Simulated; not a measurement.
**Equation of state of tin, simple cubic**

These are results of DFT, r2SCAN, plane waves (500 eV) with PAW, scalar-relativistic, not measurements. (PAW data from PBE, frozen cores regenerated.)

The cell is scaled uniformly from the relaxed one, with fractional coordinates and shape fixed. Energies are extrapolated to zero smearing, pressures are those at the given smearing. Magnetic state: spin not included.

| V (Å³/atom) | E − E₀ (meV/atom) | P (GPa) |
| --- | --- | --- |
| 25.015 | 93.4 | 9.68 |
| 26.152 | 39.6 | 5.78 |
| 27.289 | 10.3 | 2.73 |
| 28.427 | 0.1 | 0.32 |
| 29.564 | 5.3 | -1.60 |
| 30.701 | 22.7 | -3.13 |
| 31.838 | 49.7 | -4.33 |

Fit a third-order Birch-Murnaghan equation.

V₀ = 28.57 Å³/atom, B₀ = 52 GPa, B₀′ = 4.8.

Time and hardware: 7 timed runs behind this (r2SCAN equation of state) took 3.9 to 8.1 s of wall time each (median 6.6 s), on one thread of Intel Xeon Platinum 8259CL (Skylake/Cascade Lake). The hosts were shared, and the program was a development build.
